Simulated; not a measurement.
Theory: DFT PBE, scalar-relativistic, plane waves, PAW. Settings: cutoff 420 eV, Γ-centred meshes spaced at most about 0.3 Å⁻¹, and about 0.25 Å⁻¹ or finer for metals (2π included), Gaussian smearing. Spin is collinear in cells that carry moments; the others ran without spin or lost their moments.

These are static total energies at zero pressure.

Two relaxed structures of Ca3Zr2N:

A. (parallel moments up to 0.2 μB) Space group P-4m2 (No. 115), tetragonal, a = 3.384 Å, c = 13.069 Å. Around Ca on a site of symmetry 2mm lie 4 Ca at 3.38 Å, 4 Zr at 3.49 Å and 4 Ca at 4.03 Å; Ca on a site of symmetry -4m2 has 4 N at 2.39 Å, 4 Zr at 2.91 Å and 4 Ca at 3.38 Å; Zr is surrounded by 2 Ca at 2.91 Å, 2 N at 2.91 Å, 4 Zr at 3.38 Å and 4 Ca at 3.49 Å; N is surrounded by 4 Ca at 2.39 Å and 4 Zr at 2.91 Å.

B. (no moments) Space group P6/mmm (No. 191), hexagonal, a = 7.108 Å, c = 6.568 Å. Around Ca lie 4 Ca at 3.55 Å and 4 Zr at 3.81 Å; around Zr lie 1 N at 1.90 Å, 1 Zr at 2.77 Å, 1 Zr at 3.80 Å and 6 Ca at 3.81 Å; N has 2 Zr at 1.90 Å.

Question: Which form is favoured at zero pressure, and by what margin per atom?

Answer: A is lower, by 191 meV/atom. A has space group P-4m2 (No. 115), 24.9 Å³/atom and no gap on its mesh; B has space group P6/mmm (No. 191), 47.9 Å³/atom and no gap. Counting Ca or Zr atoms around N (for each partner element, those within 1.25 times its shortest distance or 1.15 times the sum of covalent radii, where it is the nearest in units of that sum or under 1.3; a plus sign parts groups by distance over the sum of covalent radii), A has N 4+4 and B has N 2. Their magnetic states differ too, which can make part of the margin. The denser one is the lower, and pressure would at first widen the difference. Even the lower one lies +0.37 eV/atom against the reference forms of the elements (uncorrected), so neither is stable at this level. Both come from invented guesses. The lowest form computed isn't among them: it has space group P-3m1 (No. 164), 25.0 Å³/atom and lies 0.40 eV/atom below the best shown.

A magnetic state wasn't ruled out in cells without spin, among them P6/mmm. Another magnetic order may lie lower. Cells relaxed within their symmetry can be saddle points. Some structure types and database cells were kept out of the candidates from the start, so a known form may be missing.
